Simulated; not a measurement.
# TaS₂: zone-centre modes

Theory: DFT PBE, scalar-relativistic, plane waves, PAW. Cutoff 420 eV, 16×16×8 k-points (Γ-centred), Fermi-Dirac smearing of 0.15 eV. No spin polarisation. Phonons by linear response, acoustic sum rule imposed.

Relaxed structure:
```yaml
crystal:
  lattice:
    - [2.92941, -1.69129, -0.00785]
    - [2.92941, 1.69129, -0.00785]
    - [-1.89779, 0.00000, 6.88897]
  atoms:
    - { symbol: Ta, position: [0.00000, 0.00000, 0.00000] }
    - { symbol: S, position: [0.26060, 0.26060, 0.77762] }
    - { symbol: S, position: [0.73940, 0.73940, 0.22238] }
```

It comes from a database structure that was distorted and then relaxed. In a metal, frequencies depend on the k mesh and the smearing, soft modes most. Spin–orbit coupling is left out, which matters for heavy elements. It needn't be the stable form of this composition. No dispersion correction is applied, so modes and constants that involve weak contacts between layers, chains or molecules come out too soft.

Optical modes at Γ:
| frequency (meV) | degeneracy |
| --- | --- |
| 25.0 | 1 |
| 25.0 | 1 |
| 31.6 | 1 |
| 31.6 | 1 |
| 44.3 | 1 |
| 44.5 | 1 |

All 6 optical modes at Γ are real: no displacement of atoms at fixed cell lowers the energy to second order. Strains and modes at other wave vectors aren't tested by this run.

Time and hardware: the PBE phonon run behind this took 3.4 min (wall time) on one thread of Intel Xeon 6975P-C (Granite Rapids), with a peak memory of 1.8 GiB. Launch command: `dft run input.yaml --threads 1 --pin off --max-ram 2560MiB --backend cpu --events-out ev --progress --plain --runs-dir out`. The host was shared, so the time is rough. The program was a development build.
